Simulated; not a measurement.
Level of theory: DFT PBE, scalar-relativistic, plane waves, PAW. All cells share a 420 eV cutoff and Γ-centred k meshes spaced at most about 0.3 Å⁻¹ (about 0.25 or finer for metals, 2π included). No spin polarisation.

Temperature and zero-point effects are left out.

Two relaxed structures of Bi2TeO3:

A.

```yaml
crystal:
  lattice:
    - [6.51354, 0.00000, 0.00000]
    - [-3.25677, 5.64089, 0.00000]
    - [0.00000, 0.00000, 8.68998]
  atoms:
    - { symbol: Bi, position: [0.00000, 0.00000, 0.16331] }
    - { symbol: Bi, position: [0.00000, 0.00000, 0.83669] }
    - { symbol: Te, position: [0.00000, 0.00000, 0.50000] }
    - { symbol: O, position: [0.24284, 0.00000, 0.00000] }
    - { symbol: O, position: [0.00000, 0.24284, 0.00000] }
    - { symbol: O, position: [0.75716, 0.75716, 0.00000] }
```

B.

```yaml
crystal:
  lattice:
    - [3.51605, 0.00000, 0.00000]
    - [0.00000, 3.51605, 0.00000]
    - [0.00000, 0.00000, 8.69843]
  atoms:
    - { symbol: Bi, position: [0.00000, 0.50000, 0.66618] }
    - { symbol: Bi, position: [0.50000, 0.00000, 0.33382] }
    - { symbol: Te, position: [0.00000, 0.00000, 0.00000] }
    - { symbol: O, position: [0.50000, 0.50000, 0.00000] }
    - { symbol: O, position: [0.00000, 0.50000, 0.39929] }
    - { symbol: O, position: [0.50000, 0.00000, 0.60071] }
```

Question: Which form is favoured at zero pressure, and by what margin per atom?

Answer: B is lower, by 0.31 eV/atom. A has space group P-62m (No. 189), 53.2 Å³/atom and a gap of 0.98 eV on its mesh; B has space group P-4m2 (No. 115), 17.9 Å³/atom and no gap. Counting O or Te atoms around Bi (for each partner element, those within 1.25 times its shortest distance or 1.15 times the sum of covalent radii, where it is the nearest in units of that sum or under 1.3), A has Bi 4 and B has Bi 7. Both come from invented guesses. The lowest form computed isn't among them: it has space group P-3m1 (No. 164), 24.3 Å³/atom and lies 106 meV/atom below the best shown.

Weakly bound directions are ill-defined at this level, which has no dispersion term (P-62m), and this can change margins and order among such cells. These runs have no spin–orbit coupling, which can matter for Bi and Te. Kohn–Sham gaps at this level usually fall short of measured ones. The missing spin–orbit coupling can work the other way here. Cells relaxed within their symmetry can be saddle points. Some structure types and database cells were kept out of the candidates from the start, so a known form may be missing.
